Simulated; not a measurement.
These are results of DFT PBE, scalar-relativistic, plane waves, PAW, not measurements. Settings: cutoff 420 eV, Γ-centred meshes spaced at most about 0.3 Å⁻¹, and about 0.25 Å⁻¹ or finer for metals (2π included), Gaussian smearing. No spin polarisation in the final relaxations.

Temperature and zero-point effects are left out.

Two forms of Zr3AlN4 were relaxed alike.

A.

```cif
data_structure
_symmetry_space_group_name_H-M 'P-4m2'
_symmetry_Int_Tables_number 115
_cell_length_a 3.4371
_cell_length_b 3.4371
_cell_length_c 9.6335
_cell_angle_alpha 90.000
_cell_angle_beta 90.000
_cell_angle_gamma 90.000
_cell_volume 113.80
loop_
_atom_site_label
_atom_site_type_symbol
_atom_site_symmetry_multiplicity
_atom_site_Wyckoff_symbol
_atom_site_fract_x
_atom_site_fract_y
_atom_site_fract_z
_atom_site_occupancy
Zr1 Zr 2 e 0.00000 0.00000 0.73945 1
Zr2 Zr 1 b 0.50000 0.50000 0.00000 1
Al1 Al 1 c 0.50000 0.50000 0.50000 1
N1 N 2 g 0.50000 0.00000 0.86347 1
N2 N 2 g 0.50000 0.00000 0.39830 1
```

B.

```cif
data_structure
_symmetry_space_group_name_H-M 'Pm-3m'
_symmetry_Int_Tables_number 221
_cell_length_a 4.5349
_cell_length_b 4.5349
_cell_length_c 4.5349
_cell_angle_alpha 90.000
_cell_angle_beta 90.000
_cell_angle_gamma 90.000
_cell_volume 93.26
loop_
_atom_site_label
_atom_site_type_symbol
_atom_site_symmetry_multiplicity
_atom_site_Wyckoff_symbol
_atom_site_fract_x
_atom_site_fract_y
_atom_site_fract_z
_atom_site_occupancy
Zr1 Zr 3 c 0.50000 0.00000 0.50000 1
Al1 Al 1 a 0.00000 0.00000 0.00000 1
N1 N 1 b 0.50000 0.50000 0.50000 1
N2 N 3 d 0.00000 0.50000 0.00000 1
```

**Question.** Which is lower in energy, and by how much?

**Answer.** B is lower, by 137 meV/atom. A has Zr and Al ordered on zinc blende sites, space group P-4m2 (No. 115), 14.2 Å³/atom and no gap on its mesh; B has Zr and Al ordered on rock salt sites, space group Pm-3m (No. 221), 11.7 Å³/atom and no gap. Counting N atoms around Al and Zr (those within 1.25 times the shortest such distance or 1.15 times the sum of covalent radii; the shortest distance is added where it is long for a bond), A has Zr 4, Al 4 and B has Zr 6, Al 6 from 2.3 Å. The denser one is the lower, and pressure would at first widen the difference. In A, Zr on a site of symmetry 2mm is surrounded by 4 N at 2.09–2.17 Å; around Al lie 4 N at 1.98 Å; N on its first site has 4 Zr at 2.09–2.16 Å; 2 more sites not described. In B, Zr is surrounded by 6 N at 2.27 Å, 4 Al at 3.21 Å and 8 Zr at 3.21 Å; around Al lie 6 N at 2.27 Å and 12 Zr at 3.21 Å; N on a site of symmetry m-3m is surrounded by 6 Zr at 2.27 Å; 1 more site not described. Both come from invented guesses. A third cell relaxed alike, in I4/mmm, lies 71 meV/atom below the lower of the two.

Cells relaxed within their symmetry can be saddle points.

Timing: 3 of the runs behind this (PBE cell relaxation; inputs of 8 atoms) needed 33 s to 3 min of wall time each, on one thread of Arm Neoverse V1. Launch command: `dft run input.yaml --threads 1 --pin off --max-ram 2560MiB --backend cpu --events-out ev --progress --plain --runs-dir out`. The hosts were shared, so the times are rough. The program was a development build.
